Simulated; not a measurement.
## Charge transition levels of Si started on an Al site next to H started in the widest void in wurtzite AlN

Supercell of 97 atoms (a = 9.341 Å, b = 10.787 Å, c = 9.967 Å, α = 90.00°, β = 90.00°, γ = 90.00°), the single k point (¼, ¼, ¼) without its symmetry partners, the program with PAW and plane waves, without spin–orbit coupling. Each charge state was relaxed with PBEsol; other functionals are single points on PBEsol atoms; where several starts ran, each row takes the lowest. The valence top and gap of the host come from its small cell on a dense mesh, with the band extrema sought between the mesh points, lined up by the mean potential. Energies hold the monopole and alignment terms (assumed dielectric constant 8.5) and put the Fermi level at the host's valence top.

PBEsol (host gap 4.09 eV):

```
charge  energy less that of q = +1 (eV)  moment (μB)  nearest atoms to the placed atom or the middle of the vacant sites (Å)
    +1                            0.000          1.0                                          N 1.78, N 1.78, N 1.78, N 1.79
     0                            1.201  0 (no spin)                                          N 1.78, N 1.78, N 1.78, N 1.79
```

(1) Where do the PBEsol transition levels lie? A level (q/q′) is [E(q′) − E(q)]/(q − q′).

HSE06 (host gap 5.54 eV):

| charge | energy less that of q = +1 (eV) | moment (μB) | nearest atoms to the placed atom or the middle of the vacant sites (Å) |
| --- | --- | --- | --- |
| +1 | 0.000 | 1.0 | N 1.78, N 1.78, N 1.78, N 1.79 |
| 0 | 1.854 | 0 (no spin) | N 1.78, N 1.78, N 1.78, N 1.79 |

(2) Where do the HSE06 transition levels lie? A level (q/q′) is [E(q′) − E(q)]/(q − q′).

(3) By HSE06 the formation energies against the elements at the valence top are 1.01 eV (q = +1), 2.86 eV (q = 0). Which of these states is stable with the Fermi level 4.16 eV above the valence top?

Each state relaxed from few starts and may have missed a lower structure; the structure can change with the charge, also beyond the atoms listed.

## Answers

(1) Among the charges computed, from the valence top: (+1/0) at 1.20 eV.

(2) Among the charges computed, from the valence top: (+1/0) at 1.85 eV.

(3) E(q) + q·E_F gives 5.17 eV (q = +1), 2.86 eV (q = 0), so q = 0 (charges beyond the list could lie lower).

Both functionals place the (+1/0) level in the lower part of the gap, far too deep for the ordinary shallow donor state of silicon on an aluminium site. The four Si–N distances hardly change with charge, which suggests that the electron exchanged sits neither on silicon nor in its bonds. The likely picture is a silicon donor that has given its extra electron to hydrogen: Si⁺ beside a hydride-like H⁻ in the neutral state, and beside a roughly neutral hydrogen with one unpaired electron in the +1 state. The filled hydrogen 1s shell would then account for the deep level, and for passivation of the donor in n-type material. The higher HSE06 level probably reflects in large part a lowering of the nitrogen 2p valence top by exact exchange. Because interstitial hydrogen typically favours H⁺ or H⁻ over the neutral atom, a +2 state holding a proton could undercut the +1 state and remove this level from the equilibrium sequence.

Wall time of the runs, where recorded: PBEsol single point (4 runs), 0.7 to 31 s each on 7 to 8 threads, plus one NVIDIA GB300 GPU for 2 of the runs; PBEsol relaxation (2 runs, 97 atoms), 6.5 to 10 s each on one NVIDIA GB200 or GB300 GPU, with 8 threads; HSE06 single point (7 runs), 2.8 s to 5.6 min each on 2 to 8 threads, plus one NVIDIA GB200 or GB300 GPU for 4 of the runs. They ran on 2 to 8 threads of Arm Neoverse V2 (where recorded), plus one NVIDIA GB200 or GB300 GPU for 8 of the runs. This isn't a like-for-like benchmark. Some machines were shared, and the program was a development build.
